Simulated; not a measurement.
A relaxed cell of Nb2GaP3 is given with its symmetry left out. The cell was found from a structure generator's guess, not taken from experiment.

All numbers below come from DFT PBE, scalar-relativistic, plane waves, PAW. Cutoff 420 eV, Γ-centred mesh, Gaussian smearing, no spin polarisation.

```cif
data_structure
_symmetry_space_group_name_H-M 'P 1'
_symmetry_Int_Tables_number 1
_cell_length_a 4.9407
_cell_length_b 4.9407
_cell_length_c 6.7482
_cell_angle_alpha 90.000
_cell_angle_beta 90.000
_cell_angle_gamma 90.000
_cell_volume 164.73
loop_
_atom_site_label
_atom_site_type_symbol
_atom_site_fract_x
_atom_site_fract_y
_atom_site_fract_z
_atom_site_occupancy
Nb1 Nb 0.00000 0.50000 0.00000 1
Nb2 Nb 0.50000 0.00000 0.00000 1
Ga1 Ga 0.50000 0.50000 0.00000 1
P1 P 0.00000 0.00000 0.66501 1
P2 P 0.00000 0.00000 0.33499 1
P3 P 0.00000 0.00000 0.00000 1
```

Energies over the elements count from the elements' standard structures at the same level, with no fitted energy shifts. The references include black phosphorus.

(1) What space group does it have?

(2) What is its formation energy per atom?

(3) Is it a metal?

Results:

(1) P4/mmm (No. 123). Conventional cell: a = 4.941 Å, c = 6.748 Å. Nb has 2 Ga at 2.47 Å and 2 P at 2.47 Å; Ga has 4 Nb at 2.47 Å; around P on a site of symmetry 4mm lie 2 P at 2.23–2.26 Å; P on a site of symmetry 4/mmm has 2 P at 2.26 Å and 4 Nb at 2.47 Å.

(2) +0.70 eV/atom. The separate elements lie lower, so it is unstable against them.

(3) Yes, bands cross the Fermi level on the 8×8×6 mesh.

The last run used an 8×8×6 mesh (in the run's order of axes) for its 6-atom cell and Gaussian smearing of 0.10 eV. The reference form of P is held partly by dispersion forces, which this level lacks. Symmetry constrained the relaxation, so the result can be a saddle point. Another cell of Nb2GaP3 relaxed alike, in P-3m1, lies 1.20 eV/atom lower, so this cell isn't the stable form at this level.

Wall-clock times with 6 atoms in the input, where recorded: PBE single point (2 runs), 5.4 to 34 s each; PBE cell relaxation (3 runs), 76 s to 2.4 min each. They ran on one thread of Arm Neoverse V1. Launch command: `dft run input.yaml --threads 1 --pin off --max-ram 2560MiB --backend cpu --events-out ev --progress --plain --runs-dir out`. Each time covers all that its run computed. The hosts were shared with other jobs. The program was a development build.
